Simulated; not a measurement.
## Calculated coordination and ¹⁷O quadrupole coupling for ZrO2 at a changed volume

Cell: an entry of the Crystallography Open Database (COD), relaxed with PBE at fixed cell and then changed (volume scaled by 0.96, ions relaxed).

Space group Pca2_1 (No. 29); a = 5.1889, b = 4.9995, c = 5.0084 Å.

```
site  Wyckoff  site symmetry       x       y       z
  Zr       4a              1  0.9683  0.7313  0.7583
  O5       4a              1  0.6232  0.9191  0.8792
  O9       4a              1  0.7604  0.4554  0.0065
```

One atom of each set is listed.

Level of theory: DFT, PBE, plane waves and PAW, scalar-relativistic, 420 eV cutoff, Γ-centred 6×6×6 k-points, Fermi–Dirac smearing 0.02 eV.

Q(¹⁷O) = -25.58 mb.

Problem. Order the O environments from the weakest to the strongest quadrupole coupling.
A. O9: 4 Zr at 2.11–2.21 Å
B. O5: 3 Zr at 2.02–2.17 Å; also 2 Zr at 3.28–3.34 Å

Solution. A (1.38 MHz, η = 0.33), B (1.59 MHz, η = 0.86).

Like point charges on the first shell alone (each adding as 1/d³) would give the same order.

Without spin–orbit coupling (the program notes it for Zr) the gradients can shift by some per cent, and by up to a factor of two, as the program warns. At this changed cell the PBE pressure is 15 GPa.

Run time: the run behind this (12 atoms in its input) took 15 s of wall time on 4 threads of AMD EPYC 9R45 (Zen 5), with a peak memory of 0.86 GiB. The command was `dft run input.yaml --threads 4 --pin off --max-ram 8192MiB --backend cpu --events-out ev --progress --plain --runs-dir out`. The host was shared, and the program was a development build.
